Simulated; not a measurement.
Level of theory: DFT PBE, scalar-relativistic, plane waves, PAW. The screen uses 420 eV, coarse Γ-centred meshes (up to 0.6 Å⁻¹ on the start cell), Gaussian smearing of 0.2 eV, tolerances of 0.08 eV/Å and 0.8 GPa and 16 steps at most, with the symmetry of each start kept. No spin polarisation. Energies are free energies per atom, good to about 0.1 eV/atom between metallic cells, end volumes are rough, and groups of ends are read at 0.1 Å.

Two unrelaxed guesses for Be3Cd2O3:

A.

```xyz
8
Lattice="4.8500 0.0000 0.0000 -2.4250 4.2002 0.0000 0.0000 0.0000 4.5000" Properties=species:S:1:pos:R:3 pbc="T T T"
Be    1.6167    0.0000    0.0000
Be   -0.8083    1.4001    0.0000
Be    1.6167    2.8001    0.0000
Cd    2.4250    1.4001    2.2500
Cd    0.0000    2.8001    2.2500
O     0.8083    1.4001    0.0000
O     3.2333    0.0000    0.0000
O    -1.6167    2.8001    0.0000
```

B.

```xyz
8
Lattice="2.3541 1.3591 5.5535 -2.3541 1.3591 5.5535 0.0000 -2.7182 5.5535" Properties=species:S:1:pos:R:3 pbc="T T T"
Be    0.0000    0.0000    8.3302
Be    0.0000    0.0000    4.4678
Be    0.0000    0.0000   12.1926
Cd    0.0000    0.0000    1.8948
Cd    0.0000    0.0000   14.7657
O     0.0000    1.3591    5.5535
O    -1.1770   -0.6796    5.5535
O     1.1770   -0.6796    5.5535
```

Question: Compare their energies before and after the relaxation.

Answer: As given, A is lower by 1.29 eV/atom. Relaxed, A is lower by 0.90 eV/atom, so the order holds. A goes from P-62m at 11.5 Å³/atom to P-62m at 16.7 Å³/atom and gains 0.37 eV/atom. B goes from R-3m at 13.3 Å³/atom to R-3m at 14.0 Å³/atom and gains 0.76 eV/atom. The closest pair in A goes from Be–O at 1.62 Å to Be–O at 1.57 Å. The closest pair in B goes from Be–O at 1.74 Å to Be–O at 1.49 Å. At the end: counting O atoms around Be and Cd (those within 1.25 times the shortest such distance or 1.15 times the sum of covalent radii; a plus sign parts nearer from farther groups; the shortest distance is added where it is long for a bond; a slash parts the counts of unlike sites), A has Be 3, Cd 6+6 from 3.8 Å and B has Be 3/6 from 2.9 Å, Cd 6+3 from 3.1 Å.

Weakly bound directions are ill-defined at this level, which has no dispersion term (P-62m), and this can change margins and order among such cells.

Time and hardware: of two of the runs behind this (PBE cell relaxation; inputs of 8 atoms), the shorter needed 50 s of wall time and the longer 80 s, on one thread of Intel Xeon at 2.7 GHz. Launch command: `dft run input.yaml --threads 1 --pin off --max-ram 2560MiB --backend cpu --events-out ev --progress --plain --runs-dir out`. The hosts were shared, and the program was a development build.
